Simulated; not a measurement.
All numbers below come from DFT PBE, scalar-relativistic, plane waves, PAW. Settings: cutoff 420 eV, Γ-centred meshes spaced at most about 0.3 Å⁻¹ (2π included), Gaussian smearing. No spin polarisation in the final relaxations.

All energies are static (0 K, no zero-point motion).

Two forms of BeH2 were relaxed alike.

1.

```
CELL_PARAMETERS angstrom
3.82355 -4.46019 0.00000
3.82355 4.46019 0.00000
0.00000 0.00000 5.11761
ATOMIC_POSITIONS crystal
Be 0.60914 0.39086 0.30034
Be 0.89086 0.10914 0.30034
Be 0.39086 0.60914 0.69966
Be 0.10914 0.89086 0.69966
Be 0.75000 0.75000 0.00000
Be 0.25000 0.25000 0.00000
H 0.75000 0.25000 0.44000
H 0.50000 0.50000 0.50000
H 0.76175 0.55067 0.15206
H 0.44933 0.23825 0.15206
H 0.00000 0.00000 0.50000
H 0.73825 0.94933 0.15206
H 0.05067 0.26175 0.15206
H 0.25000 0.75000 0.56000
H 0.55067 0.76175 0.84794
H 0.23825 0.44933 0.84794
H 0.94933 0.73825 0.84794
H 0.26175 0.05067 0.84794
```

2.

```
CELL_PARAMETERS angstrom
9.22654 0.00000 0.00000
0.00000 4.31536 0.00000
0.00000 0.00000 4.43330
ATOMIC_POSITIONS crystal
Be 0.38237 0.50000 0.21554
Be 0.61763 0.50000 0.78446
Be 0.88237 0.50000 0.78446
Be 0.11763 0.50000 0.21554
Be 0.00000 0.00000 0.50000
Be 0.50000 0.00000 0.50000
H 0.50000 0.50000 0.00000
H 0.25000 0.50000 0.03691
H 0.38982 0.23308 0.39827
H 0.38982 0.76692 0.39827
H 0.75000 0.50000 0.96309
H 0.61018 0.23308 0.60173
H 0.61018 0.76692 0.60173
H 0.00000 0.50000 0.00000
H 0.88982 0.23308 0.60173
H 0.88982 0.76692 0.60173
H 0.11018 0.23308 0.39827
H 0.11018 0.76692 0.39827
```

Question: Which form is favoured at zero pressure, and by what margin per atom?

Answer: Cell 1 is lower, by 157 meV/atom. Cell 1 has space group Cmme (No. 67), 9.7 Å³/atom and a gap of 5.69 eV on its mesh; cell 2 has space group Pmma (No. 51), 9.8 Å³/atom and a gap of 1.59 eV. In cell 1, Be on a site of symmetry m is surrounded by 4 H at 1.41–1.45 Å; around Be on a site of symmetry 222 lie 4 H at 1.42 Å; around H on a site of symmetry mm2 lie 2 Be at 1.45 Å; 2 more sites not described. In cell 2, Be on a site of symmetry m has 4 H at 1.41–1.46 Å; Be on a site of symmetry 2/m is surrounded by 4 H at 1.50 Å; H on a site of symmetry 2/m is surrounded by 2 Be at 1.45 Å; 2 more sites not described. Both come from invented guesses. A third cell relaxed alike, in C222_1, lies 8 meV/atom below the lower of the two. The part of the Crystallography Open Database at hand lists BeH2 in space group No. 72, which no cell shown has.

Kohn–Sham gaps at this level usually fall short of measured ones. With hydrogen, zero-point motion can shift such differences by 10 meV/atom or more. Cells relaxed within their symmetry can be saddle points.

Timing: 3 of the runs behind this (PBE cell relaxation; inputs of 12 to 18 atoms) took 15 to 41 s of wall time each, on one thread of Arm Neoverse V1 or Intel Xeon 6975P-C (Granite Rapids). Launch command: `dft run input.yaml --threads 1 --pin off --max-ram 2560MiB --backend cpu --events-out ev --progress --plain --runs-dir out`. The hosts were shared with other jobs. The program was a development build.
